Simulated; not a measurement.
Level of theory: DFT PBE, scalar-relativistic, plane waves, PAW. Settings: cutoff 420 eV, Γ-centred meshes spaced at most about 0.3 Å⁻¹, and about 0.25 Å⁻¹ or finer for metals (2π included), Gaussian smearing. No spin polarisation.

All energies are static (0 K, no zero-point motion).

Two relaxed structures of Ge2SbO4:

A.

```cif
data_structure
_symmetry_space_group_name_H-M 'C2/m'
_symmetry_Int_Tables_number 12
_cell_length_a 14.3263
_cell_length_b 3.2455
_cell_length_c 4.8883
_cell_angle_alpha 90.000
_cell_angle_beta 102.690
_cell_angle_gamma 90.000
_cell_volume 221.73
loop_
_atom_site_label
_atom_site_type_symbol
_atom_site_symmetry_multiplicity
_atom_site_Wyckoff_symbol
_atom_site_fract_x
_atom_site_fract_y
_atom_site_fract_z
_atom_site_occupancy
Ge1 Ge 4 i 0.33396 0.00000 0.39347 1
Sb1 Sb 2 a 0.00000 0.00000 0.00000 1
O1 O 4 i 0.42352 0.00000 0.74686 1
O2 O 4 i 0.11159 0.00000 0.75875 1
```

B.

```cif
data_structure
_symmetry_space_group_name_H-M 'P1'
_symmetry_Int_Tables_number 1
_cell_length_a 4.7420
_cell_length_b 5.2181
_cell_length_c 5.4667
_cell_angle_alpha 88.735
_cell_angle_beta 85.574
_cell_angle_gamma 67.988
_cell_volume 125.03
loop_
_atom_site_label
_atom_site_type_symbol
_atom_site_symmetry_multiplicity
_atom_site_Wyckoff_symbol
_atom_site_fract_x
_atom_site_fract_y
_atom_site_fract_z
_atom_site_occupancy
Ge1 Ge 1 a 0.52111 0.01336 0.46920 1
Ge2 Ge 1 a 0.26169 0.61053 0.25088 1
Sb1 Sb 1 a 0.73348 0.50183 0.89931 1
O1 O 1 a 0.87899 0.63933 0.19433 1
O2 O 1 a 0.56550 0.89029 0.78373 1
O3 O 1 a 0.35717 0.39355 0.52613 1
O4 O 1 a 0.18206 0.95111 0.37641 1
```

Question: Which is lower in energy, and by how much?

Answer: B is lower, by 17 meV/atom. A has space group C2/m (No. 12), 15.8 Å³/atom and no gap on its mesh; B has space group P1 (No. 1), 17.9 Å³/atom and no gap. Counting O atoms around Ge and Sb (those within 1.25 times the shortest such distance or 1.15 times the sum of covalent radii, 1.27 where that leaves under three), A has Ge 3, Sb 6 and B has Ge 3, Sb 2. In A, Ge has 3 O at 1.91–2.01 Å; Sb is surrounded by 6 O at 2.18–2.19 Å; O on its first site is surrounded by 1 Ge at 1.91 Å and 2 Sb at 2.18 Å; 1 more site not described. In B, Ge on its first site is surrounded by 3 O at 1.82–1.86 Å; around Sb lie 2 O at 1.99–2.05 Å and 1 Ge at 2.73 Å; O on its first site has 1 Ge at 1.81 Å and 1 Sb at 2.05 Å; 4 more sites not described. Both come from invented guesses. The lowest form computed isn't among them: it has space group P-3m1 (No. 164), 17.5 Å³/atom and lies 37 meV/atom below the best shown.

For metals, differences of a few meV/atom aren't resolved. Weakly bound directions are ill-defined at this level, which has no dispersion term (C2/m), and this can change margins and order among such cells. Spin–orbit coupling, which can matter for Sb, is left out. In C2/m, P1 an odd number of electrons in the primitive cell allows no gap without spin; a larger cell or a magnetic state could open one. A magnetic state wasn't ruled out in cells without spin, among them C2/m, P1. Cells relaxed within their symmetry can be saddle points. Some candidate types were left out of the draw beforehand, so a known form may be missing.
